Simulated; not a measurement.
Two free-standing sheets computed with an electronic-structure code: SnCl2 (2H monolayer, relaxed with r2SCAN, a = 4.038 Å); ZnSe (honeycomb monolayer, relaxed with r2SCAN, a = 4.054 Å). These are one-electron levels of isolated sheets against the vacuum level; interface dipoles and quasiparticle corrections are left out. The cells were built from prototypes, so some may not be known phases; no magnetic order is allowed.

```json
{"level": "PBE", "SnCl2 valence top (eV)": "-7.16", "SnCl2 conduction bottom (eV)": "-4.41", "ZnSe valence top (eV)": "-5.94", "ZnSe conduction bottom (eV)": "-4.07"}
{"level": "r2SCAN", "SnCl2 valence top (eV)": "-7.39", "SnCl2 conduction bottom (eV)": "-4.43", "ZnSe valence top (eV)": "-6.19", "ZnSe conduction bottom (eV)": "-3.73"}
{"level": "HSE06", "SnCl2 valence top (eV)": "-7.80", "SnCl2 conduction bottom (eV)": "-4.29", "ZnSe valence top (eV)": "-6.54", "ZnSe conduction bottom (eV)": "-3.45"}
{"level": "HSE06+SOC", "SnCl2 valence top (eV)": "-7.76", "SnCl2 conduction bottom (eV)": "-4.31", "ZnSe valence top (eV)": "-6.41", "ZnSe conduction bottom (eV)": "-3.45"}
{"level": "PBE0", "SnCl2 valence top (eV)": "-8.18", "SnCl2 conduction bottom (eV)": "-3.96", "ZnSe valence top (eV)": "-6.89", "ZnSe conduction bottom (eV)": "-3.15"}
```

**Work out the band offsets of the pair with HSE06+SOC.** Valence offset: -6.41 − (-7.76) = 1.35 eV, with ZnSe on top. Conduction offset: |-4.31 − (-3.45)| = 0.86 eV, with SnCl2 lower.

**Which type of alignment is that, and where do carriers collect?** Type II: holes collect in ZnSe and electrons in SnCl2, across an interlayer gap of -4.31 − (-6.41) = 2.10 eV. All levels in the table give this type.

**What is the lattice mismatch?** (4.054 − 4.038)/4.038 = +0.4 %, small enough for a commensurate stack with little strain.

**Do the edges of SnCl2 straddle the water redox levels at pH 0, −4.44 and −5.67 eV?** The conduction bottom, -4.31 eV, lies 0.13 eV above H⁺/H₂, and the valence top, -7.76 eV, 2.09 eV below O₂/H₂O: too close to call, since an edge lies within 0.15 eV of a redox level.

Only the levels marked +SOC include spin-orbit coupling.

The meshes of the hybrids are coarse, so their gaps aren't converged to the digits shown.

Timing: 14 timed runs behind this (inputs of 2 to 3 atoms) needed 6.8 to 53 s of wall time each (median 34 s), on 2 threads of AMD EPYC 7R13 (Zen 3), plus one NVIDIA H100 GPU for 10 of the runs. For example: PBE band structure (2 runs), 6.8 to 11 s each on 2 threads; PBE relaxation (2 runs), 17 to 40 s each on one NVIDIA H100 GPU, with 2 threads; r2SCAN relaxation (2 runs), 12 to 51 s each on one NVIDIA H100 GPU, with 2 threads; HSE06 single point (2 runs), 44 to 47 s each on one NVIDIA H100 GPU, with 2 threads. Each time covers all that its run computed. The hosts were shared, and the program was a development build.
